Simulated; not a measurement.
**Equation of state of silver, simple cubic**

These are results of an electronic-structure code, DFT, BLYP, plane waves (420 eV) with PAW, scalar-relativistic, not measurements. The PAW files were generated under PBE, with cores re-solved for the functional.

The cell is scaled uniformly from the relaxed one, with fractional coordinates and shape fixed. Energies are extrapolated to zero smearing, pressures are those at the given smearing. Magnetic state: spin not included.

| V (Å³/atom) | E − E₀ (meV/atom) | P (GPa) |
| --- | --- | --- |
| 19.755 | 67.3 | 9.42 |
| 20.653 | 26.4 | 5.35 |
| 21.551 | 5.6 | 2.26 |
| 22.449 | 0.0 | -0.10 |
| 23.347 | 6.0 | -1.88 |
| 24.245 | 20.7 | -3.23 |
| 25.143 | 42.0 | -4.23 |

Question: Fit a third-order Birch-Murnaghan equation.

Answer: V₀ = 22.39 Å³/atom, B₀ = 52 GPa, B₀′ = 5.9.

Run times: 7 timed runs behind this (BLYP equation of state) took 0.74 to 1.5 s of wall time each (median 0.79 s), on 2 threads of Arm Neoverse V1. The hosts were shared, and the program was a development build.
